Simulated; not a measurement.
**Ni(111) / 1 layer Zn(0001) / Ni(111): resistance against film thickness**

How does the resistance across the layers grow with the film in Ni(111) / 1 layer Zn(0001) / Ni(111)?

Method: plane-wave DFT, PBE, PAW files, collinear spin; ballistic transport by layer matching (Landauer), zero bias.

### Step 1. The structure

The cell holds 9 atoms: 8 Ni and 1 Zn. Its edges and angles: a = 2.492 Å, b = 2.492 Å, c = 19.105 Å, α = 90.0°, β = 90.0°, γ = 120.0°. It derives from Ni and Zn. Regions: lead, 8 atoms (8 Ni); films, 1 atom (1 Zn). The structure is stacked along c, and the current runs across the ab planes.

### Step 2. With 1 layer

The film is laid into the lead at the lead's in-plane lattice, and the cell closes on the lead's own image. The mesh across the current, 34×34, is finer than the density's, because channels open and close sharply across the zone. Energies from -1 to 1 eV in steps of 0.036 eV cover the slope of the Fermi function at 300 K, so the program can form a conductance.

input.yaml

```yaml
crystal:
  lattice:
    - [2.4918442969, 0.0, 0.0]
    - [-1.2459221485, 2.1580004634, 0.0]
    - [0.0, 0.0, 19.1052683996]
  atoms:
    - { symbol: Ni, position: [0.0, 0.0, 0.0532466309], spin: 1.0 }
    - { symbol: Ni, position: [0.3333333333, 0.6666666667, 0.1597398926], spin: 1.0 }
    - { symbol: Ni, position: [0.6666666667, 0.3333333333, 0.2662331544], spin: 1.0 }
    - { symbol: Ni, position: [0.0, 0.0, 0.3727264162], spin: 1.0 }
    - { symbol: Zn, position: [0.3333333333, 0.6666666667, 0.5] }
    - { symbol: Ni, position: [0.6666666667, 0.3333333333, 0.6272735838], spin: 1.0 }
    - { symbol: Ni, position: [0.0, 0.0, 0.7337668456], spin: 1.0 }
    - { symbol: Ni, position: [0.3333333333, 0.6666666667, 0.8402601074], spin: 1.0 }
    - { symbol: Ni, position: [0.6666666667, 0.3333333333, 0.9467533691], spin: 1.0 }
magnetization:
  spin_polarized: true
kpoints:
  mp_grid: { grid: [17, 17, 2] }
hamiltonian:
  xc: pbe
scf:
  occupations: { method: fermi_dirac, width: 0.1 }
output:
  transmission: { leads: [[0, 1]], kmesh: [34, 34], e_range: [-1.0, 1.0], de: 0.036 }
  write_potential: true
  write_density: true
  volumetric_format: npy
  elf: true
```

The run is started by

```
$ dft run input.yaml --threads 4 --pin off --max-ram 8192MiB --backend cpu --events-out ev --progress --plain --runs-dir out
```

Numbers of over 12 decimals in the logs are rounded to 6 here.

What it wrote:

```text
Engine: dft, aarch64-unknown-linux-gnu
Pseudopotentials: kind: paw
Pseudopotential: Ni, paw, valence charge 18, recommended cutoff 420 eV (normal), Ni.paw
Pseudopotential: Zn, paw, valence charge 12, recommended cutoff 420 eV (normal), Zn.paw
Functional definition: PBE
  parameter kappa = 0.804
  parameter beta = 0.066725
  exchange = pbe_x(kappa = kappa, mu = beta*pi^2/3)
  correlation = pbe_c(beta = beta)
Crystal: 9 atoms, lattice volume = 102.737 Å³
Basis set: ecut = 420 eV, 1929 PW (Γ)
Bands: 99, of which v1, the nominal top of the filled ones, is band 78 counted from 1 (77 counted from 0)
Symmetry: 12 space group operations
Space group: P-3m1 (ITA 164), of the structure as read, at distance tolerance 4.7e-5 Å
Magnetic group: BNS 164.85 (UNI 1315), of the structure as read, at distance tolerance 4.7e-5 Å
k-points: 66 of 578
Non-local potential: Ni, projectors of the file, l = 0: 3, l = 1: 2, l = 2: 3, l = 3: 1
Non-local potential: Zn, projectors of the file, l = 0: 2, l = 1: 2, l = 2: 3, l = 3: 1
PAW form: soft (Blöchl's): semilocal exchange-correlation on the pseudo side does not see the compensation charge
PAW one-centre angular grid: Ni, 590 points (default); XC on 64 Gauss nodes
PAW one-centre angular grid: Zn, 590 points (default); XC on 64 Gauss nodes
Initial density: superposition of atomic densities (chi_scale 0.1, normalization cell)
Starting moments: Σ|m| = 8 μB on 8 of 9 sites
Initial wavefunctions: pseudopotential atomic-orbital guess
Functional: x = pbe(κ = 0.804, μ = 0.219515), c = pbe(β = 0.066725)
SCF iter   1: F=—  HF=-50030.471888 eV  |F-HF|=—  |Δ(HF+E_count)|=         —  Δρ=4.35e-2 (↑4.35e-2 ↓3.51e-2)  dr2=2.01e1  dr2_m=1.97e-1  M=6.090 μB ∫|m|=6.543 μB  β_m=0.30  ethr=3.10e-3  ⟨swp⟩=5.2  Hψ=40392  notcnv=0  defer=617
Mixer restart at iter 1: flushing history
preconditioner: auto → Kerker (q_TF=auto, 2.925 Å⁻¹)  [metal: Δε(μ)=0.000 eV  Ē_g=9.285 eV  σ=0.100 eV  W_gap=0.00  n_scr=22 (ndim 8)  ℏωp=35.1 eV  f_vac=0.000  D(μ)=14.24/eV (n_scr^D=180)]
spin=Collinear: Kerker preconditioning applied to the charge; magnetization (m = ρ↑ − ρ↓) channel mixes plain (no charge-response kernel on spin).
SCF iter   2: F=—  HF=-50031.002049 eV  |F-HF|=—  |Δ(HF+E_count)|=   5.30e-1  Δρ=3.40e-2 (↑1.67e-2 ↓3.40e-2)  dr2=2.12e1  dr2_m=3.48e-1  M=5.497 μB ∫|m|=6.003 μB  β_m=0.34  ethr=3.10e-3  ⟨swp⟩=2.0  Hψ=21855  notcnv=0  defer=1145
SCF iter   3: F=—  HF=-50033.552835 eV  |F-HF|=—  |Δ(HF+E_count)|=    2.55e0  Δρ=3.37e-2 (↑1.29e-2 ↓3.37e-2)  dr2=1.91e1  dr2_m=3.13e-1  M=5.214 μB ∫|m|=5.755 μB  β_m=0.09  ethr=3.10e-3  ⟨swp⟩=2.0  Hψ=14394  notcnv=0  defer=1145
SCF iter   4: F=—  HF=-50034.175591 eV  |F-HF|=—  |Δ(HF+E_count)|=   6.23e-1  Δρ=2.34e-2 (↑1.53e-2 ↓2.34e-2)  dr2=1.64e1  dr2_m=2.06e-1  M=5.233 μB ∫|m|=5.771 μB  β_m=0.21  ethr=3.10e-3  ⟨swp⟩=2.0  Hψ=15993  notcnv=0  defer=1208
SCF iter   5: F=—  HF=-50037.074462 eV  |F-HF|=—  |Δ(HF+E_count)|=    2.90e0  Δρ=1.39e-2 (↑1.08e-2 ↓1.39e-2)  dr2=4.35e0  dr2_m=3.82e-2  M=4.697 μB ∫|m|=5.319 μB  β_m=0.33  ethr=3.10e-3  ⟨swp⟩=3.1  Hψ=19048  notcnv=0  defer=1208
SCF iter   6: F=—  HF=-50036.790478 eV  |F-HF|=—  |Δ(HF+E_count)|=   2.84e-1  Δρ=1.22e-2 (↑5.31e-3 ↓1.22e-2)  dr2=5.46e-1  dr2_m=4.63e-2  M=4.489 μB ∫|m|=5.143 μB  β_m=0.52  ethr=2.79e-3  ⟨swp⟩=2.3  Hψ=16176  notcnv=0  defer=1226
SCF iter   7: F=—  HF=-50036.888520 eV  |F-HF|=—  |Δ(HF+E_count)|=   9.80e-2  Δρ=8.93e-3 (↑2.07e-3 ↓8.93e-3)  dr2=1.73e-1  dr2_m=2.04e-2  M=4.733 μB ∫|m|=5.387 μB  β_m=0.75  ethr=3.50e-4  ⟨swp⟩=2.0  Hψ=16080  notcnv=0  defer=1250
SCF iter   8: F=—  HF=-50036.863056 eV  |F-HF|=—  |Δ(HF+E_count)|=   2.55e-2  Δρ=3.60e-3 (↑2.20e-3 ↓3.60e-3)  dr2=4.75e-2  dr2_m=9.70e-4  M=4.749 μB ∫|m|=5.441 μB  β_m=0.79  ethr=1.11e-4  ⟨swp⟩=2.0  Hψ=16427  notcnv=0  defer=1250
SCF iter   9: F=—  HF=-50036.867602 eV  |F-HF|=—  |Δ(HF+E_count)|=   4.55e-3  Δρ=5.14e-3 (↑2.25e-3 ↓5.14e-3)  dr2=5.66e-2  dr2_m=2.42e-3  M=4.754 μB ∫|m|=5.450 μB  β_m=0.57  ethr=3.04e-5  ⟨swp⟩=2.0  Hψ=22431  notcnv=0  defer=1230
[...]
SCF iter  14: F=—  HF=-50036.862767 eV  |F-HF|=—  |Δ(HF+E_count)|=   6.86e-4  Δρ=5.35e-4 (↑1.73e-4 ↓5.35e-4)  dr2=1.87e-3  dr2_m=3.54e-5  M=4.771 μB ∫|m|=5.474 μB  β_m=0.49  ethr=2.07e-6  ⟨swp⟩=2.3  Hψ=16476  notcnv=0  defer=1230
SCF iter  15: F=—  HF=-50036.862706 eV  |F-HF|=—  |Δ(HF+E_count)|=   6.13e-5  Δρ=2.06e-4 (↑8.51e-5 ↓2.06e-4)  dr2=2.02e-4  dr2_m=5.33e-6  M=4.774 μB ∫|m|=5.476 μB  β_m=0.41  ethr=1.20e-6  ⟨swp⟩=1.0  Hψ=13068  notcnv=0  defer=1230
SCF iter  16: F=—  HF=-50036.862716 eV  |F-HF|=—  |Δ(HF+E_count)|=   1.03e-5  Δρ=9.59e-5 (↑3.96e-5 ↓9.59e-5)  dr2=1.21e-5  dr2_m=1.93e-6  M=4.773 μB ∫|m|=5.476 μB  β_m=0.55  ethr=1.30e-7  ⟨swp⟩=1.0  Hψ=13068  notcnv=0  defer=1230
SCF iter  17: F=—  HF=-50036.862720 eV  |F-HF|=—  |Δ(HF+E_count)|=   3.33e-6  Δρ=8.14e-5 (↑1.81e-5 ↓8.14e-5)  dr2=2.05e-5  dr2_m=1.35e-6  M=4.773 μB ∫|m|=5.475 μB  β_m=0.55  ethr=7.78e-9  ⟨swp⟩=2.0  Hψ=17707  notcnv=0  defer=1230
SCF iter  18: F=—  HF=-50036.862720 eV  |F-HF|=—  |Δ(HF+E_count)|=   3.70e-7  Δρ=2.57e-5 (↑5.30e-6 ↓2.57e-5)  dr2=2.78e-6  dr2_m=1.29e-7  M=4.773 μB ∫|m|=5.475 μB  β_m=0.55  ethr=7.78e-9  ⟨swp⟩=1.6  Hψ=14050  notcnv=0  defer=1230
SCF iter  19: F=—  HF=-50036.862720 eV  |F-HF|=—  |Δ(HF+E_count)|=   6.78e-8  Δρ=7.88e-6 (↑3.95e-6 ↓7.88e-6)  dr2=1.87e-7  dr2_m=1.51e-8  M=4.773 μB ∫|m|=5.475 μB  β_m=0.62  ethr=1.78e-9  ⟨swp⟩=1.0  Hψ=13068  notcnv=0  defer=1230
SCF iter  20: F=—  HF=-50036.862720 eV  |F-HF|=—  |Δ(HF+E_count)|=   2.95e-8  Δρ=2.35e-6 (↑1.84e-6 ↓2.35e-6)  dr2=6.29e-8  dr2_m=1.76e-9  M=4.773 μB ∫|m|=5.475 μB  β_m=0.62  ethr=1.20e-10  ⟨swp⟩=2.3  Hψ=17322  notcnv=0  defer=1230
SCF iter  21: F=—  HF=-50036.862720 eV  |F-HF|=—  |Δ(HF+E_count)|=   1.10e-9  Δρ=4.68e-6 (↑8.90e-7 ↓4.68e-6)  dr2=3.02e-8  dr2_m=3.82e-9  M=4.773 μB ∫|m|=5.475 μB  β_m=0.65  ethr=4.03e-11  ⟨swp⟩=1.0  Hψ=13068  notcnv=0  defer=1230
SCF iter  22: F=—  HF=-50036.862720 eV  |F-HF|=—  |Δ(HF+E_count)|=   6.38e-9  Δρ=9.96e-6 (↑2.79e-6 ↓9.96e-6)  dr2=6.40e-7  dr2_m=1.25e-8  M=4.773 μB ∫|m|=5.475 μB  β_m=0.55  ethr=1.93e-11  ⟨swp⟩=2.0  Hψ=18176  notcnv=0  defer=1230
SCF iter  23: F=-50036.862720 eV  HF=-50036.862720 eV  |F-HF|=1.92e-8  |Δ(HF+E_count)|=   5.81e-9  Δρ=2.20e-6 (↑7.34e-7 ↓2.20e-6)  dr2=1.97e-8  dr2_m=5.46e-10  M=4.773 μB ∫|m|=5.475 μB  ethr=1.93e-11  ⟨swp⟩=8.8  Hψ=50226  notcnv=0
SCF 1 converged in 23 iterations: F = -50036.862720 eV  dr2 = 1.97e-8
  greatest PAW one-centre occupation: 1.001 electrons in one spin orbital (limit 2), on the Ni atom at site 5 (counted from 0), in its partial waves of l = 1
transmission: 665 of 6612 steps passed
transmission: 1324 of 6612 steps passed
[...]
transmission: 6612 of 6612 steps passed
SCF converged after 23 iterations
Magnetization: 4.7726 μB (80.3863 up, 75.6137 down)
Absolute magnetization: 5.4814 μB (∫|ρ↑−ρ↓|, with the PAW one-centre terms)
Spin contamination: 0.0639 ħ² per cell (⟨S²⟩ above its minimum at these occupations)
Per-site moments (μB) at R_I (Å): [(0.671566, 1.027886), (0.672488, 1.027886), (0.661274, 1.027886), (0.529716, 1.027886), (-0.00114319, 1.027886), (0.529716, 1.027886), (0.661274, 1.027886), (0.672488, 1.027886), (0.671566, 1.027886)]
Free energy (F): -50036.862720 eV
Harris-Foulkes:  -50036.862720 eV  (|F-HF|=1.92e-8)
Internal energy: -50036.415746 eV  (E = F + TS)
E sigma→0 (E₀):  -50036.639233 eV
Entropy (-TS):   -0.446974 eV (-49.664 meV/atom)
Fermi energy:    16.943608 eV
--- Per-component energies (eV) ---
  E_band       = -2321.703759
  E_kinetic    = 2387.438039
  E_local      = -35774.057871  (includes V_loc(G=0)·N_el)
  E_nonlocal   = 5698.257546
  E_hartree    = 15445.039342
  E_xc         = -815.315477
  E_vxc        = -926.325173  (∫ρ·V_xc dr)
  E_paw        = -14864.538354  (= ΣΔE_a)
  E_vpaw       = -4597.107382  (= ΣTr[D̂ρ^β])
  E_aug_tail   = 0.003748  (compensation charges beyond the density's cutoff)
  E_ewald      = -22113.242719
  E_smearing   = -0.446974  (= −TS)
  E_closure    = 0.000000  (closes the sum)
  Σ components = -50036.862720   (vs F -50036.862720, Δ=0.00e0)
--- Band table (eV; the first three rows and the last of 132) ---
  k-point 0 ↑: bands = [... 74 lower, 15.7041, 15.8048, 15.8048, 15.9530, 15.9729, 15.9729, 16.1573, 16.1573, ... 17 higher]
  k-point 1 ↑: bands = [... 74 lower, 15.7039, 15.8053, 15.8053, 15.9717, 15.9717, 16.1593, 16.1593, 16.2049, ... 17 higher]
  k-point 2 ↑: bands = [... 74 lower, 15.7277, 15.7282, 15.8160, 15.8598, 15.9759, 16.0626, 16.1609, 16.2594, ... 17 higher]
  k-point 65 ↓: bands = [... 74 lower, 17.0122, 17.0719, 17.0883, 18.9632, 19.7106, 21.1103, 21.2970, 21.3681, ... 17 higher]
--- Transmission ---
  basis      : 55 plane waves across, 29 finite elements along
  points     : 114, standing for a mesh of 34 x 34
  filling    : by the input's occupations and mesh, since the crystals that have channels conduct as metals do. If one of these is a semiconductor, that mesh has misplaced its level
  energies   : 56 from -1.000000 to 0.980000 eV about the Fermi level, 0.036000 eV apart; the leads are filled to 0.000000 eV, and channels, transmission and decay are at 0.008000 eV
  crystal 0  : Ni1, at the sites [0, 1], period 2.0346 Å, over 16.28 Å; its Hamiltonian steps by up to 1.0 meV
    offset         : up to 0.0000 Å between an atom of the period and one for which it stands
    filled         : 17.4 meV under the level at which it is neutral
    channels       : 6.254325e-1 up, 1.766436e0 down
    conductance    : 1.7039e15 S/m² at 300 K; may be off by some 0.0 % by where its bands' edges are placed, 1.8 % from the k-mesh, 1.0 % from the distance to neutral
    slowest decay  : 0.0532 /Å at (0.2941, 0.1471)
  junction   : crystal 0 to crystal 0, 0.69 to 17.76 Å
    transmission   : 5.299222e-1 up, 6.657271e-1 down
    conductance    : 8.6172e14 S/m² at 300 K (8.7167e14 on every other point, 8.5718e14 on every other energy)
    error estimate : 0.5 % from the energy spacing and 1.0 % from band edges of the leads and from resonances (wavevectors taken as independent; lower de), 1.3 % from the k-mesh, 1.0 % from the steps of its leads' Hamiltonians or their offsets (lay more layers), 0.4 % from the distance to neutral
    resistance     : 3.2273e-4 Ω µm² beyond half of each lead's own
```

Run time: 3.1 min. Hardware: 4 threads of Arm Neoverse V2, shared host; peak memory 1.2 GiB; 11 min of CPU time.

This step gave:

```yaml
free_energy: -50036.8627 eV
energy_at_zero_smearing: -50036.6392 eV
fermi_energy: 16.94 eV
magnetization: 4.773 μB
absolute_magnetization: 5.481 μB
cell_area: 5.377 Å²
step_of_the_lead_s_potential: 1 meV
ballistic_conductance_of_the_lead: 1.70e15 S/m²
estimated_errors_of_the_lead_s_conductance: 0, 1.8, 1 % (band edges, k-mesh, distance from neutral)
lead_conductance_per_cell: 1.183 G₀
conductance_of_the_junction: 8.62e14 S/m²
junction_conductance_per_cell: 0.5981 G₀
estimated_errors_of_the_junction_s_conductance: 0.5, 1, 1.3, 1, 0.4 % (energy step, band edges, k-mesh, leads' steps, distance from neutral)
area_resistance_that_the_stack_adds_contact_term_taken_off_spin_by_spin: 0.3227 fΩ m²
```

Per spin. The transmission, zone mean by energy, zero at the Fermi level:

| energy (eV) | T up | T down |
| --- | --- | --- |
| -1.000 | 0.728 | 0.373 |
| -0.964 | 0.739 | 0.450 |
| -0.892 | 0.734 | 0.458 |
| -0.856 | 0.740 | 0.497 |
| -0.820 | 0.753 | 0.510 |
| -0.784 | 0.736 | 0.491 |
| -0.748 | 0.722 | 0.491 |
| -0.676 | 0.671 | 0.550 |
| -0.640 | 0.651 | 0.564 |
| -0.568 | 0.525 | 0.527 |
| -0.532 | 0.479 | 0.550 |
| -0.460 | 0.430 | 0.589 |
| -0.424 | 0.445 | 0.601 |
| -0.352 | 0.454 | 0.626 |
| -0.316 | 0.473 | 0.656 |
| -0.244 | 0.482 | 0.654 |
| -0.208 | 0.484 | 0.684 |
| -0.136 | 0.487 | 0.691 |
| -0.100 | 0.494 | 0.704 |
| -0.028 | 0.524 | 0.687 |
| 0.008 | 0.530 | 0.666 |
| 0.080 | 0.536 | 0.608 |
| 0.116 | 0.538 | 0.587 |
| 0.188 | 0.543 | 0.554 |
| 0.224 | 0.551 | 0.570 |
| 0.296 | 0.570 | 0.583 |
| 0.332 | 0.576 | 0.567 |
| 0.404 | 0.584 | 0.490 |
| 0.440 | 0.588 | 0.493 |
| 0.512 | 0.594 | 0.515 |
| 0.548 | 0.597 | 0.535 |
| 0.620 | 0.606 | 0.541 |
| 0.656 | 0.613 | 0.545 |
| 0.728 | 0.625 | 0.555 |
| 0.764 | 0.629 | 0.560 |
| 0.836 | 0.633 | 0.581 |
| 0.872 | 0.634 | 0.588 |
| 0.944 | 0.636 | 0.596 |
| 0.980 | 0.640 | 0.597 |

Per spin. Open channels, zone mean against energy, zero at the Fermi level:

| energy (eV) | lead up | lead down |
| --- | --- | --- |
| -1.000 | 1.70 | 1.39 |
| -0.964 | 1.68 | 1.52 |
| -0.892 | 1.74 | 1.61 |
| -0.856 | 1.75 | 1.66 |
| -0.784 | 1.90 | 1.62 |
| -0.748 | 1.97 | 1.61 |
| -0.676 | 2.09 | 1.56 |
| -0.640 | 1.98 | 1.51 |
| -0.568 | 1.29 | 1.48 |
| -0.532 | 0.982 | 1.54 |
| -0.460 | 0.541 | 1.44 |
| -0.424 | 0.572 | 1.42 |
| -0.352 | 0.537 | 1.50 |
| -0.316 | 0.568 | 1.49 |
| -0.244 | 0.574 | 1.48 |
| -0.208 | 0.584 | 1.53 |
| -0.136 | 0.625 | 1.63 |
| -0.100 | 0.610 | 1.66 |
| -0.028 | 0.625 | 1.72 |
| 0.008 | 0.625 | 1.77 |
| 0.080 | 0.636 | 1.76 |
| 0.116 | 0.657 | 1.87 |
| 0.188 | 0.677 | 1.49 |
| 0.224 | 0.677 | 1.32 |
| 0.296 | 0.688 | 1.11 |
| 0.332 | 0.688 | 0.963 |
| 0.404 | 0.703 | 0.579 |
| 0.440 | 0.714 | 0.589 |
| 0.512 | 0.724 | 0.641 |
| 0.548 | 0.729 | 0.651 |
| 0.620 | 0.740 | 0.641 |
| 0.656 | 0.75 | 0.662 |
| 0.728 | 0.740 | 0.672 |
| 0.764 | 0.75 | 0.667 |
| 0.836 | 0.760 | 0.683 |
| 0.872 | 0.760 | 0.693 |
| 0.944 | 0.786 | 0.703 |
| 0.980 | 0.786 | 0.703 |

Transmission over k1 and k2. At 0.0080 eV from the Fermi level, spin up.

Ten even steps from '0' (0.00) to '9' (1.00), each cell a mean:
```
3763110000000013675000000000000000
0365566555555666666100000000000000
0046889999999999887610000000000000
0017899999999999999861000000000000
0008999999999999999998300000000000
0008999999999999999999971000000000
0008999999999999999999998400000000
0008999999999988999999999971000000
0028999999999876678999999998510000
1357899999999753125789999999875311
7775899999999863000478999999987577
3345589999999986310257999999998655
0000147999999998755568999999999730
0000000489999999988888999999999800
0000000017999999999999999999999800
0000000000489999999999999999999800
0000000000017999999999999999999800
0000000000000489999999999999998800
0000000000000027889999999999998730
0000000000000003667888888888887551
1000000000000000676421000000123576
7300000000000000585000000000000026
```
Columns: k1 (b1) from -0.5 to 0.471; rows upwards: k2 (b2) from -0.5 to 0.471.

Open channels over k1 and k2. At 0.0080 eV from the Fermi level, spin up.

Ten even steps from '_' (0.00) to '@' (1.00), each cell a mean:
```
**@@@@@@------____________----@@@@@@@@______________________________
__@@@@@@@@@@@@############@@@@@@@@@@@@##____________________________
____@@@@@@@@@@@@@@@@@@@@@@@@@@@@@@@@@@@@==__________________________
____%%@@@@@@@@@@@@@@@@@@@@@@@@@@@@@@@@@@@@##________________________
______@@@@@@@@@@@@@@@@@@@@@@@@@@@@@@@@@@@@@@==______________________
______@@@@@@@@@@@@@@@@@@@@@@@@@@@@@@@@@@@@@@@@%%..__________________
______@@@@@@@@@@@@@@@@@@@@@@@@@@@@@@@@@@@@@@@@@@@@++________________
____::@@@@@@@@@@@@@@@@@@@@@@@@@@@@@@@@@@@@@@@@@@@@@@%%::::__________
____@@@@@@@@@@@@@@@@@@@@@@@@@@@@@@@@@@@@@@@@@@@@@@@@@@@@@@++________
::@@@@@@@@@@@@@@@@@@@@@@@@@@@@@@####@@@@@@@@@@@@@@@@@@@@@@@@@@@@::::
@@@@@@@@@@@@@@@@@@@@@@@@@@@@@@@@____--@@@@@@@@@@@@@@@@@@@@@@@@@@@@@@
******@@@@@@@@@@@@@@@@@@@@@@@@@@@@----@@@@@@@@@@@@@@@@@@@@@@@@@@@@@@
______::::@@@@@@@@@@@@@@@@@@@@@@@@@@@@@@@@@@@@@@@@@@@@@@@@@@@@@@@@::
____________++++@@@@@@@@@@@@@@@@@@@@@@@@@@@@@@@@@@@@@@@@@@@@@@@@++__
________________::%%@@@@@@@@@@@@@@@@@@@@@@@@@@@@@@@@@@@@@@@@@@@@____
____________________++@@@@@@@@@@@@@@@@@@@@@@@@@@@@@@@@@@@@@@@@@@____
______________________..%%@@@@@@@@@@@@@@@@@@@@@@@@@@@@@@@@@@@@@@____
__________________________@@@@@@@@@@@@@@@@@@@@@@@@@@@@@@@@@@@@@@++__
__________________________..##@@@@@@@@@@@@@@@@@@@@@@@@@@@@@@@@@@@@__
______________________________@@@@@@@@@@@@@@@@@@@@@@@@@@@@@@@@@@@@++
::______________________________@@@@@@@@####____________######@@@@@@
@@**____________________________@@@@@@--______________________----@@
```
Columns: k1 (b1) from -0.5 to 0.471; rows upwards: k2 (b2) from -0.5 to 0.471.

(Continued in part 2 of 3.)

[Logs are printed without paths, hosts, clocks, repeated set-up lines and the standing remarks that a program may print on its own settings, such as how far it seeks lower states.]

[Hosts, paths, dates, database ids (printed as entryN), source tags and the programs' standing remarks are cut or masked in the printed files.]
